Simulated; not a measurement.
An input:

```yaml
crystal:
  lattice:
    - [-3.3192869796, 2.9531893691, 1.3486153484]
    - [2.9531893691, -3.3192869796, 1.3486153484]
    - [2.8126752589, 2.8126752589, -2.0191237925]
  atoms:
    - { symbol: As, position: [0.0335656455, 0.9664343545, 1.0] }
    - { symbol: As, position: [0.7164343545, 0.2835656455, 0.5] }
hamiltonian:
  xc: r2scan
  pseudopotentials:
    kind: paw
    paw:
      As: "pseudopotentials/As.paw"
basis:
  ecutwfc: 500
  fft_grid_basis: typed
kpoints:
  mp_grid: { grid: [16, 16, 10], shift: [0, 0, 0] }
magnetization:
  spin_polarized: false
scf:
  occupations: { method: fermi_dirac, width: 0.1 }
  lower_state_search: "off"
output:
  stress: true
```

and its output:

```
Engine: dft, x86_64-unknown-linux-gnu
Pseudopotentials: kind: paw
Pseudopotential: As, paw, valence charge 15, recommended cutoff 500 eV (meta_gga) 
Functional definition: r2SCAN
  parameter k0 = 0.174
  parameter k1 = 0.065
  parameter a1 = 4.9479
  exchange = r2scan_x(k0 = k0, k1 = k1, a1 = a1)
  correlation = r2scan_c
Crystal: 2 atoms, lattice volume = 42.949 Å³
Basis set: ecut = 500 eV, 1073 PW (Γ), exchange–correlation on 144×144×144 points (64 copies of the dense FFT grid, shifted against one another)
Bands: 19, of which v1, the nominal top of the filled ones, is band 15 counted from 1 (14 counted from 0)
Symmetry: 4 space group operations
Space group: C2/c (ITA 15), of the structure as read, at distance tolerance 3.5e-5 Å
k-points: 690 of 2560
Non-local potential: As, projectors of the file, l = 0: 2, l = 1: 2, l = 2: 3, l = 3: 1
PAW form: soft (Blöchl's): semilocal exchange-correlation on the pseudo side does not see the compensation charge
PAW frozen core: As, regenerated for the run's functional (the file was generated under x = pbe(κ = 0.804, μ = 0.2195149727645171), c = pbe(β = 0.06672455060314922))
PAW one-centre angular grid: As, 590 points (default); XC on 160 Gauss nodes
Initial density: superposition of atomic densities (neutral atoms: chi_scale 0, normalization atom), corrected by the library's trained network
Initial wavefunctions: pseudopotential atomic-orbital guess
Functional: x = r2scan, c = r2scan; τ floored in thin density (d = 2e-4 eV/Å³)
SCF iter   1: F=-9728.826352 eV  HF=-9728.818941 eV  |F-HF|=7.41e-3  |Δ(HF+E_count)|=         —  Δρ=3.40e-3  dr2=5.25e-3  dr2_τ=3.95e-3  ethr=1.77e-3  ⟨swp⟩=5.2  Hψ=63544  notcnv=0
SCF iter   2: F=-9728.832902 eV  HF=-9728.832231 eV  |F-HF|=6.71e-4  |Δ(HF+E_count)|=   1.33e-2  Δρ=2.44e-3  dr2=2.56e-3  dr2_τ=3.03e-5  ethr=1.75e-5  ⟨swp⟩=2.0  Hψ=34473  notcnv=0  defer=27
SCF iter   3: F=-9728.832984 eV  HF=-9728.832823 eV  |F-HF|=1.61e-4  |Δ(HF+E_count)|=   5.92e-4  Δρ=1.59e-3  dr2=1.30e-3  dr2_τ=1.20e-5  ethr=8.55e-6  ⟨swp⟩=1.0  Hψ=15843  notcnv=0  defer=27
SCF iter   4: F=-9728.833108 eV  HF=-9728.833131 eV  |F-HF|=2.32e-5  |Δ(HF+E_count)|=   3.08e-4  Δρ=2.99e-4  dr2=5.86e-5  dr2_τ=2.64e-7  ethr=4.33e-6  ⟨swp⟩=2.0  Hψ=19307  notcnv=0  defer=27
SCF iter   5: F=-9728.833126 eV  HF=-9728.833127 eV  |F-HF|=7.78e-7  |Δ(HF+E_count)|=   4.07e-6  Δρ=5.62e-5  dr2=3.30e-6  dr2_τ=3.55e-8  ethr=1.95e-7  ⟨swp⟩=2.0  Hψ=15570  notcnv=0  defer=27
SCF iter   6: F=-9728.833127 eV  HF=-9728.833127 eV  |F-HF|=1.54e-9  |Δ(HF+E_count)|=   1.40e-7  Δρ=2.16e-5  dr2=2.94e-7  dr2_τ=2.27e-9  ethr=1.10e-8  ⟨swp⟩=2.0  Hψ=16401  notcnv=0  defer=27
SCF iter   7: F=-9728.833127 eV  HF=-9728.833127 eV  |F-HF|=5.34e-9  |Δ(HF+E_count)|=   4.96e-8  Δρ=5.83e-6  dr2=2.10e-8  dr2_τ=2.95e-10  ethr=3.33e-10  ⟨swp⟩=4.3  Hψ=40406  notcnv=0
SCF 1 converged in 7 iterations: F = -9728.833127 eV  dr2 = 2.10e-8
SCF converged after 7 iterations
Free energy (F): -9728.833127 eV
Harris-Foulkes:  -9728.833127 eV  (|F-HF|=5.34e-9)
Internal energy: -9728.814656 eV  (E = F + TS)
E sigma→0 (E₀):  -9728.823892 eV
Entropy (-TS):   -0.018471 eV (-9.236 meV/atom)
Fermi energy:    10.325071 eV
--- Per-component energies (eV) ---
  E_band       = -489.606242
  E_kinetic    = 206.934737
  E_local      = -3466.812597  (includes V_loc(G=0)·N_el)
  E_nonlocal   = -1340.375362
  E_hartree    = 1914.642843
  E_xc         = -149.152459
  E_vxc        = -170.033157  (∫ρ·V_xc dr)
  E_paw        = -3694.095203  (= ΣΔE_a)
  E_vpaw       = 442.390294  (= ΣTr[D̂ρ^β])
  E_aug_tail   = -0.000012  (compensation charges beyond the density's cutoff)
  E_vtau       = 9.002822  (kinetic-family band-sum trace: ∫τ·v_τ [+ j·A + Jᵃ·Aᵃ] dr)
  E_ewald      = -3197.041788
  E_core_change = -2.914816  (= ΣΔE_core)
  E_smearing   = -0.018471  (= −TS)
  E_closure    = 0.000000  (closes the sum)
  Σ components = -9728.833127   (vs F -9728.833127, Δ=0.00e0)
--- Stress (GPa, compression-positive) ---
        6.028074       0.866762      -0.232216
        0.866762       6.028074      -0.232216
       -0.232216      -0.232216       8.111872
  P = ⅓ Tr σ = 6.7227 GPa (67.227 kbar)
```

Command:

```sh
dft run input.yaml --threads 1 --pin off --max-ram 3584MiB --backend cpu --events-out ev --progress --plain --runs-dir out
```

On 1 thread of Intel(R) Xeon(R) Platinum 8259CL CPU @ 2.50GHz (Skylake/Cascade Lake) (shared host) this took about 78 s of wall time and 78 s of CPU time.
